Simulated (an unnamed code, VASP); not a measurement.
# C (start site: C_i (10-fold void)) in two plane-wave programs, part 2 of 2

One calculation is typed for both programs; each brings its own data sets. How far apart do they land? The cell is taken from a series of runs on this material, whose earlier steps may have relaxed, scaled, displaced or heated it; both programs get it as it stands.

VASP 6.6.1 and the unnamed code.

So far. Step 5 (VASP: single point, PBEsol, pair 2): The run ends at a pressure of 7.67 GPa, with forces up to 1.6 eV/Å.

## Step 6: unnamed code: single point, PBEsol, pair 2

Level of this step: the unnamed code beside VASP: Kohn-Sham DFT, plane waves, PBEsol (unnamed code).

The same cell, functional, mesh and smearing now go to the unnamed code.

The cell is taken from a series of runs on this material, whose earlier steps may have relaxed, scaled, displaced or heated it; both programs get it as it stands.

Input file input.yaml:

```yaml
crystal:
  checkpoint: "../qp2.relax.run"
  host: checkpoint
basis:
  ecutwfc: 420
  xc_grid: 2
hamiltonian:
  xc: pbesol
kpoints:
  mp_grid: { grid: [2, 2, 2], shift: [0.5, 0.5, 0.5] }
scf:
  occupations: { method: fermi_dirac, width: 0.01 }
  max_iter: 80
output:
  forces: true
  eigenvalues: true
  charged_corrections: { defect_position: [0.1875, 0.6875, 0.6875] }
checkpoint:
  read: "../qp2.relax.run"
  write: "../qp2.point_neutral.run"
  compress: false
  write_wavefunctions: false
  write_every: 100000
```

On the command line:

```
$ dft run input.yaml --threads 8 --pin off --max-ram 22609MiB --backend cpu --events-out ev --progress --plain --runs-dir out
```

Numbers of over 12 decimals in the logs are rounded to 6 here.

Output:

```text
[...]
Crystal: 129 atoms, lattice volume = 718.125 Å³
Basis set: ecut = 420 eV, 14163 PW (Γ), exchange–correlation on 144×144×144 points (8 copies of the dense FFT grid, shifted against one another)
Bands: 387, of which v1, the nominal top of the filled ones, is band 258 counted from 1 (257 counted from 0)
Symmetry: 1 space group operations
[...]
k-points: 4 of 8 (time reversal used)
[...]
Fermi energy:    15.810150 eV
[...]
--- Forces (eV/Å), atoms counted from 1 ---
  atom   1  C      0.01140018     0.05584611     0.00841251
[...]
k-point 1: bands = [... 254 lower, 12.5987, 12.9870, 13.0540, 15.6511, 15.9478, 18.0093, 18.1555, 18.7504, ... 37 higher]
  k-point 2: bands = [... 254 lower, 12.5152, 12.9711, 13.1125, 15.9131, 15.9310, 17.8145, 17.8349, 18.6401, ... 37 higher]
  k-point 3: bands = [... 254 lower, 12.5989, 12.9869, 13.0538, 15.6516, 15.9473, 18.0091, 18.1556, 18.7504, ... 37 higher]
[key lines of the parts left out:]
SCF converged after 8 iterations
Free energy (F): -31807.900398 eV
```

Wall time 50 s (8 threads of Arm Neoverse V2, shared host); peak memory 5.3 GiB.

## Step 7: Differences

Forces on 9 of the 129 atoms, those with the largest forces and the largest differences (eV/Å; atoms numbered as in POSCAR):

| atom | unnamed code x, y, z | VASP x, y, z |
| --- | --- | --- |
| C24 | -1.142, 0.356, 0.128 | -1.132, 0.352, 0.128 |
| C49 | 0.340, 1.249, 0.057 | 0.370, 1.236, 0.033 |
| C50 | -0.158, -0.359, -1.169 | -0.156, -0.373, -1.148 |
| C54 | 0.126, 0.354, -1.143 | 0.125, 0.356, -1.129 |
| C55 | 0.040, -1.603, 0.042 | 0.008, -1.605, 0.009 |
| C56 | 0.047, -0.490, 0.051 | 0.043, -0.431, 0.051 |
| C87 | 0.064, 1.248, 0.335 | 0.030, 1.239, 0.371 |
| C88 | -1.168, -0.363, -0.156 | -1.154, -0.373, -0.152 |
| C129 | -0.259, 0.424, -0.262 | -0.259, 0.366, -0.254 |

The forces differ by 8.2 meV/Å r.m.s., which is 3.3 % of the r.m.s. force of 0.244 eV/Å (both taken over all components).

## Step 8: unnamed code: single point, PBEsol, pair 3

With cell and atoms fixed, the geometry can't cause a difference; cores, projectors, grids and the points listed under the comparison can.

The cell is taken from a series of runs on this material, whose earlier steps may have relaxed, scaled, displaced or heated it; both programs get it as it stands.

input.yaml, the sections that differ from step 6:

```yaml
crystal:
  checkpoint: "../qp2_M2.relax.run"
  host: checkpoint
checkpoint:
  read: "../qp2_M2.relax.run"
  write: "../qp2_M2.point_neutral.run"
  compress: false
  write_wavefunctions: false
  write_every: 100000
# basis, hamiltonian, kpoints, scf, output: as in step 6
```

Output:

```text
[...]
Crystal: 129 atoms, lattice volume = 718.125 Å³
Basis set: ecut = 420 eV, 14163 PW (Γ), exchange–correlation on 144×144×144 points (8 copies of the dense FFT grid, shifted against one another)
Bands: 387, of which v1, the nominal top of the filled ones, is band 258 counted from 1 (257 counted from 0)
Symmetry: 1 space group operations
[...]
k-points: 4 of 8 (time reversal used)
[...]
E sigma→0 (E₀):  -31808.153615 eV
Entropy (-TS):   -0.000007 eV (-0.000 meV/atom)
Fermi energy:    15.750008 eV
[...]
k-point 1: bands = [... 254 lower, 12.5393, 12.9653, 13.0739, 15.6402, 15.8508, 18.0034, 18.1733, 18.7544, ... 37 higher]
  k-point 2: bands = [... 254 lower, 12.4639, 12.9481, 13.0499, 15.6500, 16.0985, 17.8128, 17.8286, 18.6237, ... 37 higher]
  k-point 3: bands = [... 254 lower, 12.5479, 12.9636, 13.1158, 15.4042, 16.1120, 18.0200, 18.1636, 18.7566, ... 37 higher]
[key lines of the parts left out:]
SCF converged after 8 iterations
Free energy (F): -31808.153618 eV
```

Run time: 51 s. Hardware: 8 threads of Arm Neoverse V2, shared host; peak memory 5.3 GiB.

## Step 9: VASP: single point, PBEsol, pair 3

The same cell, functional, mesh and smearing now go to VASP, with its own data sets.

Input file INCAR:

```
SYSTEM = C
PREC = Accurate
ENCUT = 520
EDIFF = 1E-06
NELM = 120
ISMEAR = -1
SIGMA = 0.01
LREAL = Auto
ALGO = Normal
GGA = PS
NBANDS = 352
LORBIT = 11
LWAVE = .FALSE.
LCHARG = .FALSE.
ISIF = 2
ISYM = 0
LASPH = .TRUE.
GGA_COMPAT = .FALSE.
EFERMI = MIDGAP
KPAR = 4
```

Input file POSCAR:

```
C
1.0
    0.0000000000      7.1076060000      7.1076060000
    7.1076060000      0.0000000000      7.1076060000
    7.1076060000      7.1076060000      0.0000000000
C
129
Direct
    0.9995194327      0.0005545006      0.9985396354
    0.0617513699      0.0629580443      0.0610811348
[... 2 atom lines left out ...]
    0.9968987844      0.0034389619      0.4977072365
    0.0598780710      0.0658475246      0.5597181464
    0.9955063776      0.0051084701      0.7475047939
[... 9 atom lines left out ...]
    0.9986177013      0.5009731603      0.9980031245
    0.0650551820      0.5611634716      0.0596105185
[... 3 atom lines left out ...]
    0.0593864907      0.5642591908      0.5602447729
    0.9937102206      0.5021758971      0.7482540417
    0.0493513083      0.5664639141      0.8098028444
    0.0013900056      0.7506773545      0.9963209230
    0.0624620506      0.8122427035      0.0604516035
[... 2 atom lines left out ...]
    0.9970483785      0.7525640336      0.4975228748
    0.0587391312      0.8159673000      0.5590802487
    0.9924281124      0.7553826753      0.7468900479
    0.0536163752      0.8214574415      0.8079213356
[... 2 atom lines left out ...]
    0.2480482669      0.0025302271      0.2475980125
[... 1 atom line left out ...]
    0.2476310289      0.0063739438      0.4943340948
[... 1 atom line left out ...]
    0.2487783620      0.0011070901      0.7483732202
[... 1 atom line left out ...]
    0.2481100430      0.2514799426      0.0005631825
[... 5 atom lines left out ...]
    0.2477818713      0.2524125611      0.7494295865
    0.3090652239      0.3173987147      0.8120895754
    0.2548586346      0.4825493604      0.0204165009
[... 3 atom lines left out ...]
    0.2467746876      0.5022857808      0.4964644198
    0.3078969158      0.5670512117      0.5542025307
    0.2303620196      0.5075605853      0.7401928427
    0.3564048781      0.5184186485      0.8570825413
    0.2491125935      0.7489347652      0.9980926505
[... 1 atom line left out ...]
    0.2482087933      0.7518608315      0.2471329514
    0.3105743777      0.8152529792      0.3081133952
    0.2463082628      0.7559239492      0.4930423626
    0.3093576384      0.8243346635      0.5496731248
    0.2386574990      0.7732505160      0.7309397152
    0.3115041408      0.8117644928      0.8093249114
[... 13 atom lines left out ...]
    0.5601515321      0.3145089239      0.5628349515
    0.4977035509      0.2542254499      0.7497662035
[... 5 atom lines left out ...]
    0.4959450312      0.5020211488      0.5019499387
    0.5593106690      0.5637514857      0.5654782735
    0.5200365499      0.4911737588      0.7556759870
[... 3 atom lines left out ...]
    0.4981840745      0.7518175392      0.2489798543
[... 1 atom line left out ...]
    0.4972212045      0.7528559097      0.4993204616
[... 1 atom line left out ...]
    0.4997177402      0.7503043223      0.7487175227
[... 7 atom lines left out ...]
    0.7465813357      0.0034072712      0.7488176561
[... 17 atom lines left out ...]
    0.7483842651      0.7516397631      0.9987878767
[... 5 atom lines left out ...]
    0.7469011784      0.7524623006      0.7486580838
    0.8077648631      0.8159252798      0.8108584787
    0.2657832878      0.6095848893      0.7666072677
```

Input file KPOINTS:

```
Points of the shifted mesh
8
Reciprocal
 0.2500000000  0.2500000000  0.2500000000 1
 0.2500000000  0.2500000000  0.7500000000 1
 0.2500000000  0.7500000000  0.2500000000 1
 0.2500000000  0.7500000000  0.7500000000 1
 0.7500000000  0.2500000000  0.2500000000 1
 0.7500000000  0.2500000000  0.7500000000 1
 0.7500000000  0.7500000000  0.2500000000 1
 0.7500000000  0.7500000000  0.7500000000 1
```

PAW data sets: C (PBE family, release 64).

On the command line:

```
$ mpirun -np 16 vasp_std
```

Output:

```text
[... set-up lines as in an earlier step ...]
 entering main loop
       N       E                     dE             d eps       ncg     rms          rms(c)
DAV:   1     0.157355893275E+04    0.15736E+04   -0.27560E+05  5632   0.145E+03
DAV:   2    -0.113131768361E+04   -0.27049E+04   -0.25721E+04  6824   0.286E+02
DAV:   3    -0.127338136275E+04   -0.14206E+03   -0.14061E+03  7040   0.615E+01
DAV:   4    -0.127617121552E+04   -0.27899E+01   -0.27772E+01  7160   0.854E+00
[...]
DAV:  14    -0.122957907105E+04   -0.95694E-05   -0.94759E-05  6904   0.143E-02    0.153E-02
DAV:  15    -0.122957907009E+04    0.96236E-06   -0.18717E-05  6768   0.477E-03    0.780E-03
DAV:  16    -0.122957906989E+04    0.20129E-06   -0.81762E-06  4400   0.255E-03
   1 F= -.12295791E+04 E0= -.12295791E+04  d E =-.751559E-05
```

OUTCAR, selected parts (step 9):

```text
  FREE ENERGIE OF THE ION-ELECTRON SYSTEM (eV)
  ---------------------------------------------------
  free  energy   TOTEN  =     -1229.5790698908 eV

  energy  without entropy=    -1229.5790623752  energy(sigma->0) =    -1229.57906613
```

The run ends at a pressure of 7.69 GPa, with forces up to 1.2 eV/Å.

## Step 10: Side by side

Compared:

| quantity | unnamed code | VASP | difference |
| --- | --- | --- | --- |
| gap on the k mesh (eV) | 0.201 | 0.199 | +0.002 |

Forces on 9 of the 129 atoms, those with the largest forces and the largest differences (eV/Å; atoms numbered as in POSCAR):

| atom | unnamed code x, y, z | VASP x, y, z |
| --- | --- | --- |
| C42 | 0.671, -0.093, -0.071 | 0.653, -0.098, -0.085 |
| C49 | -0.832, 0.628, -0.568 | -0.789, 0.612, -0.594 |
| C55 | 0.864, -0.572, -0.482 | 0.827, -0.570, -0.506 |
| C56 | -0.054, -0.291, 0.057 | -0.049, -0.233, 0.054 |
| C62 | 0.739, -0.077, 0.154 | 0.724, -0.084, 0.157 |
| C63 | -0.979, -0.469, 0.647 | -0.939, -0.468, 0.672 |
| C87 | 0.877, 0.544, 0.671 | 0.837, 0.530, 0.693 |
| C88 | -0.523, -0.073, 0.156 | -0.501, -0.080, 0.165 |
| C129 | -0.118, 0.201, -0.171 | -0.116, 0.143, -0.168 |

The forces differ by 8.6 meV/Å r.m.s., which is 4.5 % of the r.m.s. force of 0.191 eV/Å (both taken over all components). A gap on the mesh is an upper bound, since the band edges may lie between its points.

## Step 11: Results

* r.m.s. force difference (single point, PBEsol, pair 1): 8.5 meV/Å
* r.m.s. force difference (single point, PBEsol, pair 2): 3.3 % of the r.m.s. force
* r.m.s. force difference (single point, PBEsol, pair 3): 8.6 meV/Å

The r.m.s. force difference is 3.3 % of the r.m.s. force (single point, PBEsol, pair 2), beyond the 3 % picked in this series as the mark of a large difference. Such differences can come from data sets, numerical settings and the points named under the comparisons, not from the functional's error against experiment.

[Lines on the potential files, build, host, timing and source positions are cut from VASP's logs without a mark.]

[Logs are printed without paths, hosts, clocks, repeated set-up lines and the standing remarks that a program may print on its own settings, such as how far it seeks lower states.]

[Hosts, paths, dates, database ids (printed as entryN), source tags and the programs' standing remarks are cut or masked in the printed files.]

[VASP runs that did not converge can be left out without a line of their own.]
